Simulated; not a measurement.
**What DFT gives for CsCa2Ta3O10**

```yaml
crystal:
  lattice:
    - [3.81670, 0.03112, 0.00895]
    - [0.03112, 3.89195, 0.02874]
    - [0.03491, 0.11209, 15.08790]
  atoms:
    - { symbol: Ca, position: [0.50862, 0.48987, 0.15643] }
    - { symbol: Ca, position: [0.48738, 0.48573, 0.85253] }
    - { symbol: O, position: [0.00772, 0.99103, 0.40616] }
    - { symbol: O, position: [0.02367, 0.98726, 0.58989] }
    - { symbol: O, position: [0.00195, 0.48659, 0.26793] }
    - { symbol: O, position: [0.49997, 0.00328, 0.25867] }
    - { symbol: O, position: [0.98127, 0.51993, 0.73371] }
    - { symbol: O, position: [0.48714, 0.99030, 0.73719] }
    - { symbol: O, position: [0.98405, 0.47880, 0.99351] }
    - { symbol: O, position: [0.47593, 0.99349, 0.00105] }
    - { symbol: O, position: [0.99650, 0.99237, 0.12599] }
    - { symbol: O, position: [0.00005, 0.04489, 0.88633] }
    - { symbol: Cs, position: [0.47040, 0.49504, 0.49686] }
    - { symbol: Ta, position: [0.00523, 0.02210, 0.00506] }
    - { symbol: Ta, position: [0.00549, 0.98593, 0.28080] }
    - { symbol: Ta, position: [0.98294, 0.00120, 0.71981] }
```

The numbers come from plane-wave PAW DFT: PBE, no spin polarisation, 420 eV, 5×5×2 (shifted by 0, 0, 0.5 steps) k points, fermi-dirac occupations (width 0.1 eV). Nothing was relaxed.

Question: Is it stable against the elements?

Answer: -2.64 eV an atom against the elements' usual phases (free molecules for gases, crystals otherwise, with no correction for O₂ or N₂), so it is bound against them; other compounds may still compete. Relaxing would lower it.

Question: Which atom feels the largest force, and which way?

Answer: The largest is on O12: 8.56 eV/Å, components (-0.45, -0.84, -8.50). It makes 172° with the line to a nearest neighbour, Ta14 at 1.79 Å, pointing away from it.

Question: Metal or insulator? Give the gap.

Answer: The gap on the k mesh is 1.45 eV; the mesh may miss the band edges, so the true gap of this level can be smaller.

Question: Give the Bader charges.

Answer: Bader charges in e: Cs +0.87, Ca +1.60, Ta +2.78 to +2.92, O -1.37 to -1.06. In the mean Ta gives up most and O takes most.

Origin: a cell with some sites substituted, so it need not be a known compound. Caveats: an odd or shifted mesh can miss the band edges, so this level's true gap may be smaller; atoms or cell far from equilibrium.

Time and hardware: the run behind this (16 atoms in its input) took 3.4 min of wall time on 2 threads (processor not recorded). The program was a development build.
